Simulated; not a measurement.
All numbers below come from DFT PBE, scalar-relativistic, plane waves, PAW. All cells share a 420 eV cutoff and Γ-centred k meshes spaced at most about 0.3 Å⁻¹ (about 0.25 or finer for metals, 2π included). No spin polarisation.

All energies are static (0 K, no zero-point motion).

Compare these two cells of MgBe₂SO₂, each relaxed at this level.

A.

```
Mg Be S O
1.0
     4.72357    0.00000    0.00000
    -2.14828    4.38021    0.00000
    -1.86910   -1.05807    7.63999
Mg Be S O
2 4 2 4
Direct
  0.43507 0.53776 0.02924
  0.38773 0.13820 0.67332
  0.72728 0.61894 0.41728
  0.79440 0.82954 0.74904
  0.07957 0.97435 0.22069
  0.07888 0.46458 0.67509
  0.24349 0.34802 0.39511
  0.22571 0.95483 0.00036
  0.78914 0.69858 0.24241
  0.81721 0.15294 0.70779
  0.96554 0.71932 0.61086
  0.45597 0.56293 0.77879
```

B.

```
Mg Be S O
1.0
     4.35166    0.00000    0.00000
     0.00000    4.35166    0.00000
     0.00000    0.00000    4.14177
Mg Be S O
1 2 1 2
Cartesian
  2.1758 2.1758 2.0709
  0.0000 2.1758 0.0000
  2.1758 0.0000 0.0000
  2.1758 2.1758 0.0000
  0.0000 2.1758 2.0709
  2.1758 0.0000 2.0709
```

Question: Which is lower in energy, and by how much?

Answer: A is lower, by 1.41 eV/atom. A has space group P1 (No. 1), 13.2 Å³/atom and a gap of 3.80 eV on its mesh; B has space group P4/mmm (No. 123), 13.1 Å³/atom and no gap. Counting O or S atoms around Be and Mg (for each partner element, those within 1.25 times its shortest distance or 1.15 times the sum of covalent radii, where it is the nearest in units of that sum or under 1.3; a plus sign parts groups by distance over the sum of covalent radii; a slash parts the counts of unlike sites), A has Mg 4/4+1, Be 3/4 and B has Mg 2+4, Be 2+2. In A, Mg on its first site is surrounded by 2 O at 1.93–2.02 Å and 2 S at 2.55–2.62 Å; around Be on its first site lie 2 O at 1.51–1.59 Å and 1 S at 2.04 Å; S on its first site has 2 Be at 2.00–2.04 Å and 1 Mg at 2.52 Å; O on its first site has 2 Be at 1.49–1.51 Å and 1 Mg at 1.93 Å; 8 more sites not described. In B, around Mg lie 2 S at 2.07 Å and 4 O at 2.18 Å; Be has 2 O at 2.07 Å and 2 S at 2.18 Å; S has 2 Mg at 2.07 Å and 4 Be at 2.18 Å; O is surrounded by 2 Be at 2.07 Å and 2 Mg at 2.18 Å. Origin: A, invented, then shaken at random and relaxed again; B, invented.

Kohn–Sham gaps at this level usually fall short of measured ones. The zero gap of P4/mmm may come from the functional, which often closes small gaps. Cells relaxed within their symmetry can be saddle points.
